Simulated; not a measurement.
Input, command and steps of a relaxation.

```yaml
crystal:
  lattice:
    - [4.0371995529, 0.0, 0.0]
    - [-2.0185997765, 3.496317373, 0.0]
    - [0.0, 0.0, 4.7000481453]
  atoms:
    - { symbol: Ca, position: [0.3333333333, 0.6666666667, 0.0] }
    - { symbol: H, position: [0.0, 0.0, 0.5568] }
    - { symbol: Cl, position: [0.6666666667, 0.3333333333, 0.4337] }
    - { symbol: O, position: [0.0, 0.0, 0.925] }
basis:
  ecutwfc: 420
kpoints:
  mp_grid: { grid: [6, 6, 4] }
hamiltonian:
  xc: pbe
scf:
  occupations: { method: gaussian, width: 0.1 }
  lower_state_search: "off"
output:
  forces: true
  stress: true
  eigenvalues: true
relax:
  adjacent_minimum: "off"
  f_tol: 0.04
  max_steps: 70
  cell: { stress_tol: 0.4 }
```

```bash
dft run input.yaml --threads 1 --pin off --max-ram 2560MiB --backend cpu --events-out ev --progress --plain --runs-dir out
```

All numbers below come from DFT PBE, scalar-relativistic, plane waves, PAW.

Of 16 frames 10 are shown, positions in Å and forces in eV/Å; the SCF threshold varies from step to step. Steps run on the plane waves of an earlier cell, with a Pulay correction in the pressure. The basis is chosen afresh for the last frame, the zero of the energies, and at times for earlier ones too; energy and pressure step there, also at an unchanged geometry. Here that happened at step 12 (-3 meV/atom, 0.3 GPa); the frames before carry an error of that size. The mark taken_back stands on steps that the optimiser undid.

```xyz
4
Lattice="4.0372 0.0000 0.0000 -2.0186 3.4963 0.0000 0.0000 0.0000 4.7000" Properties=species:S:1:pos:R:3:forces:R:3 pbc="T T T" step=1 free_energy_over_end_meV_per_atom=828.28 pressure_GPa=-7.85
Ca    0.0000    2.3309    0.0000    0.0000    0.0000   -0.2447
H     0.0000    0.0000    2.6170    0.0000    0.0000    3.5254
Cl    2.0186    1.1654    2.0384    0.0000    0.0000   -0.3150
O     0.0000    0.0000    4.3475    0.0000    0.0000   -2.9654
4
Lattice="3.9809 0.0000 0.0000 -1.9904 3.4475 0.0000 0.0000 0.0000 4.5721" Properties=species:S:1:pos:R:3:forces:R:3 pbc="T T T" step=3 free_energy_over_end_meV_per_atom=78.79 pressure_GPa=-1.83
Ca    0.0000    2.2984   -0.0338    0.0000    0.0000   -0.0390
H     0.0000    0.0000    2.9217    0.0000    0.0000    1.6543
Cl    1.9904    1.1492    1.9374    0.0000    0.0000   -0.9313
O     0.0000    0.0000    3.9326    0.0000    0.0000   -0.6833
4
Lattice="3.9601 0.0000 0.0000 -1.9801 3.4296 0.0000 0.0000 0.0000 4.6230" Properties=species:S:1:pos:R:3:forces:R:3 pbc="T T T" step=4 free_energy_over_end_meV_per_atom=86.60 pressure_GPa=4.32 taken_back
Ca    0.0000    2.2864   -0.0349    0.0000    0.0000    0.1152
H     0.0000    0.0000    3.1180    0.0000    0.0000   -5.4194
Cl    1.9801    1.1432    1.7663    0.0000    0.0000   -0.1835
O     0.0000    0.0000    4.0059    0.0000    0.0000    5.4879
4
Lattice="3.9253 0.0000 0.0000 -1.9626 3.3994 0.0000 0.0000 0.0000 4.7090" Properties=species:S:1:pos:R:3:forces:R:3 pbc="T T T" step=6 free_energy_over_end_meV_per_atom=26.03 pressure_GPa=0.82
Ca    0.0000    2.2662   -0.0185    0.0000    0.0000    0.1471
H     0.0000    0.0000    3.1314    0.0000    0.0000   -0.1514
Cl    1.9626    1.1331    1.8040    0.0000    0.0000   -0.1999
O     0.0000    0.0000    4.1031    0.0000    0.0000    0.2044
4
Lattice="3.8510 0.0000 0.0000 -1.9255 3.3351 0.0000 0.0000 0.0000 5.1101" Properties=species:S:1:pos:R:3:forces:R:3 pbc="T T T" step=8 free_energy_over_end_meV_per_atom=5.59 pressure_GPa=0.74
Ca    0.0000    2.2234    0.0785    0.0000    0.0000   -0.0296
H     0.0000    0.0000    3.4639    0.0000    0.0000   -0.2635
Cl    1.9255    1.1117    1.8120    0.0000    0.0000    0.0740
O     0.0000    0.0000    4.4340    0.0000    0.0000    0.2195
4
Lattice="3.8445 0.0000 0.0000 -1.9223 3.3295 0.0000 0.0000 0.0000 5.2061" Properties=species:S:1:pos:R:3:forces:R:3 pbc="T T T" step=9 free_energy_over_end_meV_per_atom=5.19 pressure_GPa=-0.19
Ca    0.0000    2.2196    0.0692    0.0000    0.0000    0.1046
H     0.0000    0.0000    3.5358    0.0000    0.0000   -0.1303
Cl    1.9223    1.1098    1.8579    0.0000    0.0000   -0.1122
O     0.0000    0.0000    4.5093    0.0000    0.0000    0.1376
4
Lattice="3.8405 0.0000 0.0000 -1.9202 3.3260 0.0000 0.0000 0.0000 5.2179" Properties=species:S:1:pos:R:3:forces:R:3 pbc="T T T" step=11 free_energy_over_end_meV_per_atom=4.64 pressure_GPa=0.01
Ca    0.0000    2.2173    0.0850    0.0000    0.0000    0.0084
H     0.0000    0.0000    3.5479    0.0000    0.0000   -0.0048
Cl    1.9202    1.1087    1.8381    0.0000    0.0000    0.0053
O     0.0000    0.0000    4.5239    0.0000    0.0000   -0.0089
4
Lattice="3.8282 0.0000 0.0000 -1.9141 3.3153 0.0000 0.0000 0.0000 5.3224" Properties=species:S:1:pos:R:3:forces:R:3 pbc="T T T" step=13 free_energy_over_end_meV_per_atom=0.55 pressure_GPa=0.18
Ca    0.0000    2.2102    0.0983    0.0000    0.0000   -0.0148
H     0.0000    0.0000    3.6360    0.0000    0.0000   -0.0812
Cl    1.9141    1.1051    1.8508    0.0000    0.0000   -0.0034
O     0.0000    0.0000    4.6099    0.0000    0.0000    0.0996
4
Lattice="3.8278 0.0000 0.0000 -1.9139 3.3150 0.0000 0.0000 0.0000 5.3634" Properties=species:S:1:pos:R:3:forces:R:3 pbc="T T T" step=14 free_energy_over_end_meV_per_atom=0.62 pressure_GPa=0.03
Ca    0.0000    2.2100    0.1001    0.0000    0.0000   -0.0035
H     0.0000    0.0000    3.6737    0.0000    0.0000    0.0311
Cl    1.9139    1.1050    1.8497    0.0000    0.0000    0.0129
O     0.0000    0.0000    4.6501    0.0000    0.0000   -0.0403
4
Lattice="3.8283 0.0000 0.0000 -1.9141 3.3154 0.0000 0.0000 0.0000 5.3657" Properties=species:S:1:pos:R:3:forces:R:3 pbc="T T T" step=16 free_energy_over_end_meV_per_atom=0.00 pressure_GPa=0.01
Ca    0.0000    2.2103    0.0997    0.0000    0.0000    0.0011
H     0.0000    0.0000    3.6751    0.0000    0.0000   -0.0008
Cl    1.9141    1.1051    1.8525    0.0000    0.0000   -0.0024
O     0.0000    0.0000    4.6507    0.0000    0.0000    0.0021
```

The start puts this composition into another compound's structure type, which needn't suit it. At the end the space group is P3m1 (tolerance 0.05 Å).

It took 36 s on 1 thread of AMD EPYC 7R32 (Zen 2), on a shared host, peak memory 0.41 GiB.

The k mesh is coarse.